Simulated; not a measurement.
Polymorphs of Lu₃HgH₄

Level of theory: DFT PBE, scalar-relativistic, plane waves, PAW. All cells share a 420 eV cutoff and Γ-centred k meshes spaced at most about 0.3 Å⁻¹ (about 0.25 or finer for metals, 2π included). No spin polarisation.

Formation energies are uncorrected and refer to the elements' standard structures at the same level (H₂ as a molecule). The references include crystalline Hg.

Temperature and zero-point effects are left out. Only the structures computed here compete, so a lower one can exist. These runs have no spin–orbit coupling, which can matter for Hg. With hydrogen, zero-point motion can shift formation energies by some tens of meV/atom.

Invented guesses were relaxed alike, and ends that match in structure were merged. ΔE counts from the first row. Coordination counts H atoms around Hg and Lu (those within 1.25 times the shortest such distance or 1.15 times the sum of covalent radii; the shortest distance is added where it is long for a bond; a slash parts the counts of unlike sites).

| # | reached from | type and space group | atoms | Å³/atom | coordination | ΔE (meV/atom) | gap on mesh (eV) |
| --- | --- | --- | --- | --- | --- | --- | --- |
| 1 | CsZn4P3 type (P4/mmm) | P4/mmm (No. 123) | 8 | 13.9 | Lu 4/8, Hg 8 from 3.5 Å | 0 | 0.00 |
| 2 | random cell | R3m (No. 160) | 8 | 15.7 | Lu 4, Hg 4 from 2.9 Å | 253 | 0.00 |
| 3 | Ga4BiAs3 type (P-43m) | P-43m (No. 215) | 8 | 15.4 | Lu 4, Hg 4 from 2.8 Å | 295 | 0.00 |

The lowest: Space group P4/mmm (No. 123), tetragonal, a = 3.598 Å, c = 8.561 Å. Around Lu on a site of symmetry 4mm lie 4 H at 2.17 Å and 4 Hg at 3.13 Å; around Lu on a site of symmetry 4/mmm lie 8 H at 2.18 Å; Hg has 8 Lu at 3.13 Å, 8 H at 3.54 Å and 4 Hg at 3.60 Å; around H lie 4 Lu at 2.17–2.18 Å, 5 H at 2.46–2.54 Å, 8 H at 3.54–3.60 Å and 2 Hg at 3.54 Å. Its energy over the elements is −0.62 eV/atom. Whether it is stable depends on the other phases of the system, which aren't compared here. An observed structure of this formula, if there is one, may be missing.

Space group P4/mmm (No. 123). a = 3.598 Å, b = 3.598 Å, c = 8.561 Å, α = 90.00°, β = 90.00°, γ = 90.00°
```
atom  site  symmetry       x       y       z
  Lu    2h       4mm  0.5000  0.5000  0.7137
  Lu    1a     4/mmm  0.0000  0.0000  0.0000
  Hg    1b     4/mmm  0.0000  0.0000  0.5000
   H    4i      2mm.  0.5000  0.0000  0.8562
```

The second: Space group R3m (No. 160), trigonal, a = 6.960 Å, c = 8.995 Å. Lu has 4 H at 2.05–2.10 Å and 1 Hg at 3.07 Å; around Hg lie 4 H at 2.94–2.98 Å and 3 Lu at 3.07 Å; H on a site of symmetry m has 3 Lu at 2.05 Å, 1 H at 2.40 Å, 3 H at 2.71–2.76 Å and 1 Hg at 2.98 Å; H on a site of symmetry 3m has 3 Lu at 2.10 Å, 3 H at 2.40 Å, 3 H at 2.71 Å and 1 Hg at 2.94 Å. Counting H atoms around Hg and Lu, the first has Lu 4/8, Hg 8 from 3.5 Å and the second has Lu 4, Hg 4 from 2.9 Å. Cells relaxed within their symmetry can be saddle points.

```cif
data_structure
_symmetry_space_group_name_H-M 'P 1'
_symmetry_Int_Tables_number 1
_cell_length_a 5.0136
_cell_length_b 5.0136
_cell_length_c 5.0136
_cell_angle_alpha 87.912
_cell_angle_beta 87.912
_cell_angle_gamma 87.912
_cell_volume 125.78
loop_
_atom_site_label
_atom_site_type_symbol
_atom_site_fract_x
_atom_site_fract_y
_atom_site_fract_z
_atom_site_occupancy
Lu1 Lu 0.36300 0.84660 0.36300 1
Lu2 Lu 0.36300 0.36300 0.84660 1
Lu3 Lu 0.84660 0.36300 0.36300 1
Hg1 Hg 0.93910 0.93910 0.93910 1
H1 H 0.54523 0.14847 0.54523 1
H2 H 0.54523 0.54523 0.14847 1
H3 H 0.14847 0.54523 0.54523 1
H4 H 0.61221 0.61221 0.61221 1
```

Some structure types and database cells were kept out of the candidates from the start, so a known form may be missing.
